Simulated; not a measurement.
Computed with DFT PBE, scalar-relativistic, plane waves, PAW. Several structures of Hf3Ge from a search were relaxed, and the powder pattern of one of them was computed from 10° to 70° in 2θ (λ = 1.5406 Å).

Cu Kα1 powder pattern (kinematic, no thermal factors).
2θ (°) (relative intensity): 13.77 (2), 25.06 (4), 27.74 (1), 28.70 (14), 35.74 (61), 37.73 (100), 42.16 (3), 45.84 (1), 51.44 (22), 56.42 (6), 57.31 (7), 59.97 (4), 65.53 (41), 68.61 (3), 69.40 (15)

Question: Which structure gives it?
A. Space group Cmcm (No. 63), orthorhombic, a = 3.596 Å, b = 10.717 Å, c = 8.563 Å. Hf on a site of symmetry m2m has 2 Ge at 2.84 Å, 1 Ge at 3.16 Å, 8 Hf at 3.17–3.30 Å and 4 Hf at 3.60–3.71 Å; around Hf on a site of symmetry m lie 3 Ge at 2.75–2.85 Å, 7 Hf at 2.99–3.30 Å and 4 Hf at 3.59–3.71 Å; Ge has 8 Hf at 2.75–2.85 Å, 1 Hf at 3.16 Å and 2 Ge at 3.60 Å.
B. Space group P4/mmm (No. 123), tetragonal, a = 3.550 Å, c = 6.426 Å. Around Hf on a site of symmetry 4mm lie 4 Ge at 2.90 Å, 5 Hf at 2.91–3.06 Å and 5 Hf at 3.51–3.55 Å; Hf on a site of symmetry 4/mmm is surrounded by 8 Hf at 3.06 Å, 2 Ge at 3.21 Å and 4 Hf at 3.55 Å; around Ge lie 8 Hf at 2.90 Å, 2 Hf at 3.21 Å and 4 Ge at 3.55 Å.
C. Space group Pm-3m (No. 221), cubic, a = 4.312 Å. Around Hf lie 4 Ge at 3.05 Å and 8 Hf at 3.05 Å; Ge has 12 Hf at 3.05 Å.

Answer: B. Its strongest line, at 2θ = 37.73°, has d = λ/(2 sin θ) = 2.382 Å and is the (1 0 2) reflection of the conventional P4/mmm cell with a = 3.550 Å, c = 6.426 Å. The others have their strongest lines at 33.6° (Cmcm); 36.1° (Pm-3m). In energy it lies 153 meV/atom above the lowest of those shown.

These are computed cells and needn't be stable.

Time and hardware: 3 of the runs behind this (PBE cell relaxation; inputs of 4 to 8 atoms) took 23 s to 4.3 min of wall time each, on one thread of Intel Xeon 6975P-C (Granite Rapids). Launch command: `dft run input.yaml --threads 1 --pin off --max-ram 2560MiB --backend cpu --events-out ev --progress --plain --runs-dir out`. The hosts were shared, so the times are rough. The program was a development build.
